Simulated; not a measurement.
CsVO₃, cubic perovskite, relaxed with r2SCAN in a PAW code. Space group Pm-3m (No. 221), cubic; a = 3.965 Å in the conventional setting, 12.47 Å³ an atom. Around Cs lie 12 O at 2.80 Å; around V lie 6 O at 1.98 Å; around O lie 2 V at 1.98 Å and 4 Cs at 2.80 Å.

The axes x, y and z are those of this cell:
```yaml
crystal:
  lattice:
    - [3.96532, 0.00000, 0.00000]
    - [0.00000, 3.96532, 0.00000]
    - [0.00000, 0.00000, 3.96532]
  atoms:
    - { symbol: Cs, position: [0.00000, 0.00000, 0.00000] }
    - { symbol: V, position: [0.50000, 0.50000, 0.50000] }
    - { symbol: O, position: [0.50000, 0.50000, 0.00000] }
    - { symbol: O, position: [0.50000, 0.00000, 0.50000] }
    - { symbol: O, position: [0.00000, 0.50000, 0.50000] }
```

Unstrained: The HSE06 gap is direct at Γ: 0.521 eV. Meshes: HSE06 4×4×4. Strains are changes of length per length, and xy shears are angles. After each strain the atoms were relaxed again with r2SCAN within the symmetry that the strain leaves, so tilts or polar shifts that break it weren't tested; points keep the names that they have in the unstrained zone. Note: simulated data, non-magnetic, for a generated structure that need not be the stable one.

**Question.** For epitaxial +3.0 % in the xy plane, how far does the free direction move, and what happens to the gap?

**Answer.** The normal strain at zero normal stress is -2.19 %, 0.73 of the in-plane strain with the sign turned. HSE06: the gap goes from 0.521 to 0.458 eV (-0.063 eV); with HSE06 the top three valence levels at Γ, degenerate before, become 1+2 from the top over 76 meV.

**Question.** Estimate what isotropic +4.0 % on every length does to the gap.

**Answer.** HSE06: the gap goes from 0.521 to 0.621 eV (+0.100 eV).

**Question.** Estimate what isotropic -0.5 % on every length does to the gap.

**Answer.** HSE06: the gap goes from 0.521 to 0.501 eV (-0.020 eV).

**Question.** Estimate what xy shear, engineering strain (angle) +2.0 % does to the gap.

**Answer.** HSE06: the gap goes from 0.521 to 0.402 eV (-0.119 eV); with HSE06 the top three valence levels at Γ, degenerate before, become 1+1+1 from the top over 193 meV.

Spin-orbit coupling is left out.

The meshes of the hybrids are coarse, so their gaps aren't converged to the digits shown.

The splittings at Γ are without spin-orbit coupling, which regroups them where it is of like size or larger.

Timing: 5 timed runs behind this (HSE06 single point; inputs of 5 atoms) took 75 s to 1.8 min of wall time each (median 87 s), on 2 threads of Arm Neoverse V1. Launch command: `dft run input.yaml --threads 2 --pin off --max-ram 2211MiB --backend cpu --events-out ev --progress --plain --runs-dir out`. The hosts were shared, and the program was a development build.
